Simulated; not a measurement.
The cell is NaScSe2 as one 4-atom ordering (R-3m) on the rocksalt lattice; cell and atoms were relaxed with r2SCAN. It is trigonal, R-3m (No. 166); conventional cell a = 3.927 Å, c = 20.638 Å, 22.96 Å³ an atom. Na is surrounded by 6 Se at 2.98 Å; Sc is surrounded by 6 Se at 2.72 Å; Se is surrounded by 3 Sc at 2.72 Å and 3 Na at 2.98 Å.

```yaml
crystal:
  lattice:
    - [1.96333, 1.13353, 6.87932]
    - [-1.96333, 1.13353, 6.87932]
    - [0.00000, -2.26706, 6.87932]
  atoms:
    - { symbol: Na, position: [0.00000, 0.00000, 0.00000] }
    - { symbol: Sc, position: [0.50000, 0.50000, 0.50000] }
    - { symbol: Se, position: [0.23988, 0.23988, 0.23988] }
    - { symbol: Se, position: [0.76012, 0.76012, 0.76012] }
```

The questions ask for values computed with a PAW code on this geometry. The calculation is non-magnetic, and the structure need not be a phase that has been made.

Question: Is there a gap with PBE, and of what kind?

Answer: With PBE the valence top lies at Γ and the conduction bottom at F, 1.28 eV higher; the smallest vertical gap, at Γ, is 1.93 eV.

Question: What does LDA give for the gap (8×8×8 mesh)?

Answer: The LDA gap is indirect, 1.16 eV (Γ to F), below the direct gap of 1.82 eV at Γ. The gap differs by -0.12 eV from PBE's.

Question: Estimate the gap with PBE+SOC on 8×8×8.

Answer: With PBE+SOC the valence top lies at Γ and the conduction bottom at F, 1.13 eV higher; the smallest vertical gap, at Γ, is 1.79 eV. The gap differs by -0.15 eV from PBE's.

Question: What does r2SCAN give for the gap (8×8×8 mesh)?

Answer: With r2SCAN the valence top lies at Γ and the conduction bottom at F, 1.65 eV higher; the smallest vertical gap, at Γ, is 2.31 eV. The gap differs by +0.37 eV from PBE's.

Question: What does G0W0@PBE with 274 empty bands, a screening cutoff of 120 eV and a 4×4×4 mesh give?

Answer: 2.71 eV (PBE's gap over the path plus the quasiparticle shift read on the mesh). G0W0 moves the gap on the mesh from 1.26 eV (PBE) to 2.69 eV (Γ to F). Renormalisation factors Z lie between 0.66 and 0.75. No extrapolation in bands, cutoff or mesh was made for G0W0.

Question: Roughly how does the cost of the PBE+SOC run (8×8×8) compare with r2SCAN's (8×8×8)?

Answer: About 4 times as much (110 core-seconds against 26 core-seconds, on 2 threads of Arm Neoverse V2 (shared host)).

Question: Relaxed again with PBEsol, is the cell stable at the zone centre, and where do its optical modes lie?

Answer: All optical modes at Γ are real, from 129 to 283 cm⁻¹ without the longitudinal term; this says nothing of other wave vectors. With the long-range field the highest mode reaches 297 cm⁻¹. The program warns that the force constants, and all that is formed from them, aren't settled on this k mesh.

Question: What do these levels agree on?

Answer: Set against the finite-basis gap of 2.71 eV from G0W0@PBE (274 empty bands, 120 eV, 4×4×4), PBE's least gap plus the shift on the mesh, where the gap is 2.69 eV, the closest functional is r2SCAN, which differs by -1.06 eV; G0W0 itself took about 21 times r2SCAN's rough cost. The others: PBE -1.43, LDA -1.55 eV. The yardstick's own error is a tenth of an eV or more. Spin-orbit coupling moves the least or the direct gap by up to 0.14 eV, so it has to be included where a tenth of an eV counts. Among these functionals the gap stays indirect.

Only the levels marked +SOC include spin-orbit coupling.
